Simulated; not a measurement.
Theory: DFT PBE, scalar-relativistic, plane waves, PAW. Cutoff 420 eV, Γ-centred meshes of about 0.25 Å⁻¹ or finer for metals and 0.3 Å⁻¹ for insulators (2π included), Gaussian smearing. No spin polarisation.

Relaxed structures of TaH, with energies over the first row. Coordination counts H atoms around Ta (those within 1.25 times the shortest such distance or 1.15 times the sum of covalent radii, 1.27 where that leaves under three).

```tsv
#	form	sites	V (Å³/atom)	coordination	ΔE (meV/atom)
1	Cccm	Ta 4f; H 4a	10.3	Ta 4	0
2	I-4m2	Ta 2a; H 2d	10.4	Ta 4	7
3	Pnma	Ta 4c; H 4c	10.3	Ta 4	28
4	rock salt type, Fm-3m	Ta 4a; H 4b	10.1	Ta 6	118
5	zinc blende type, F-43m	Ta 4c; H 4b	10.8	Ta 4	131
```

A further structure, relaxed alike:

```cif
data_structure
_symmetry_space_group_name_H-M 'P6_3/mmc'
_symmetry_Int_Tables_number 194
_cell_length_a 2.9517
_cell_length_b 2.9517
_cell_length_c 5.3550
_cell_angle_alpha 90.000
_cell_angle_beta 90.000
_cell_angle_gamma 120.000
_cell_volume 40.40
loop_
_atom_site_label
_atom_site_type_symbol
_atom_site_symmetry_multiplicity
_atom_site_Wyckoff_symbol
_atom_site_fract_x
_atom_site_fract_y
_atom_site_fract_z
_atom_site_occupancy
Ta1 Ta 2 c 0.33333 0.66667 0.25000 1
H1 H 2 a 0.00000 0.00000 0.50000 1
```

Task: Where does it fall in the ranking, and at what energy?

Result: It falls between rows 3 and 4, 100 meV/atom above row 1, with space group P6_3/mmc (No. 194) and 10.1 Å³/atom; it is of the anti-nickel arsenide type. Counting H atoms around Ta, this cell has Ta 6 and row 1 has Ta 4. Around Ta lie 6 H at 2.17 Å and 6 Ta at 2.95 Å; around H lie 6 Ta at 2.17 Å.

For metals, differences of a few meV/atom aren't resolved. Spin–orbit coupling, which can matter for Ta, is left out. With hydrogen, zero-point motion can shift such differences by 10 meV/atom or more. With atoms moved at random, row 1, row 2 and row 3 came back. Row 4, row 5 and the further cell had no clear such test and can be saddle points.

Wall times, where recorded: PBE cell relaxation (6 runs, 2 to 8 atoms), 11 to 78 s each on one thread; PBE phonon run, 19 min on 3 threads. They ran on AMD EPYC 7R43 (Zen 3). Launch command of the longest: `dft run input.yaml --threads 3 --pin off --max-ram 7680MiB --backend cpu --events-out ev --progress --plain --runs-dir out`. The times give a sense of scale, and aren't a controlled comparison. The hosts were shared, so the times are rough. The program was a development build.
